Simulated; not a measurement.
Structure relaxation of Rb3N

The calculation used DFT PBE, scalar-relativistic, plane waves, PAW. Cutoff 420 eV, Γ-centred k mesh, Gaussian smearing, no spin polarisation in the final step.

Rb3N was placed on the anti-BiF3 (D0_3) structure type (Fm-3m, No. 225), with N in place of Bi, Rb in place of F, at a guessed volume.

```
Rb N
1.0
     0.00000    4.20509    4.20509
     4.20509    0.00000    4.20509
     4.20509    4.20509    0.00000
Rb N
3 1
Direct
  0.50000 0.50000 0.50000
  0.25000 0.25000 0.25000
  0.75000 0.75000 0.75000
  0.00000 0.00000 0.00000
```

Steps on the 10×10×10 mesh (4 atoms). 6 of 7 steps are shown, and the free energy counts from the last. Trial steps that were taken back and renewals of the plane-wave basis can be among the rows.

```tsv
step	ΔF (meV/atom)	V (Å³/atom)	P (GPa)
1	29.2	37.18	-1.25
2	16.6	35.50	-1.02
3	-0.9	30.48	0.19
5	0.1	31.19	-0.11
6	-0.1	30.90	-0.01
7	0.0	30.90	-0.01
```

A final relaxation ran on a 10×10×10 mesh. The relaxed crystal, Fm-3m (No. 225):

Space group Fm-3m (No. 225). a = 7.907 Å, b = 7.907 Å, c = 7.907 Å, α = 90.00°, β = 90.00°, γ = 90.00°
```tsv
atom	site	symmetry	x	y	z
Rb	4b	m-3m	0.5000	0.0000	0.0000
Rb	8c	-43m	0.2500	0.7500	0.7500
N	4a	m-3m	0.0000	0.0000	0.0000
```

| Quantity | Value |
| --- | --- |
| Volume per atom | 30.90 Å³ |
| Density | 3.63 g/cm³ |
| Energy over the elements | 0.89 eV/atom |
| Gap on the 10×10×10 mesh | 0 eV (a metal) |

Energies over the elements count from the elements' standard structures at the same level (N₂ as a molecule), with no empirical corrections.

The final run used a 10×10×10 mesh on its 4-atom cell and 0.10 eV smearing. The k mesh leaves about 4 meV/atom of noise in metals.

Symmetry constrained the relaxation, so the result can be a saddle point.

Closed-shell ions balance this formula, so the missing gap can be the error of a semilocal functional.

Cost: 3 runs of about 0.56 core-minutes in all, on Intel Xeon 6975P-C (Granite Rapids) (shared hosts).